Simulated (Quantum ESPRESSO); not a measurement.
# ZrB: zone-centre phonons under several settings

```
Zr B
1.0
     3.30629    0.00000    0.00000
     0.00000    3.35484    0.00000
     0.00000    0.00000    2.94334
Zr B
1 1
Direct
  0.00000 0.50000 0.14302
  0.50000 0.00000 0.76847
```

The cell was built by a generator and needn't be a form met in nature.

All runs used Quantum ESPRESSO 7.5; potentials GBRV 1.5 PBE; k mesh 7 × 7 × 8; no spin polarisation; cutoff 612 eV; occupations cold, width 0.2 eV.

| level | geometry | volume (Å³/atom) | pressure (GPa) | lowest optical mode without the field (cm⁻¹) | highest optical mode without the field (cm⁻¹) |
| --- | --- | --- | --- | --- | --- |
| PBE | relaxed at 8 GPa | ? | 8.0 | ? | ? |
| PBE | relaxed at 15 GPa | 12.64 | 15.1 | 312 | 444 |

**Question.** What stands in the row left open?

**Answer.** Volume 13.09 Å³/atom; lowest optical mode without the field 287 cm⁻¹; highest optical mode without the field 416 cm⁻¹.

Caveats: the mesh is thin for the phonons of a metal; the volume moved by over 15 % at a fixed basis, so the end points are rough; the cell is more than 3 GPa from zero pressure, which shifts response properties; the cell relaxed to another space group than the one typed.

For the row left open. Caveat: the mesh is thin for the phonons of a metal; the volume moved by over 15 % at a fixed basis, so the end points are rough; the cell is more than 3 GPa from zero pressure, which shifts response properties; the cell relaxed to another space group than the one typed.

Cost: two timed runs behind this (PBE phonon) took 11 min of wall time each, on one thread of Intel Xeon at 2.5 GHz (Skylake/Cascade Lake). The hosts were shared with other jobs, which can slow a run.
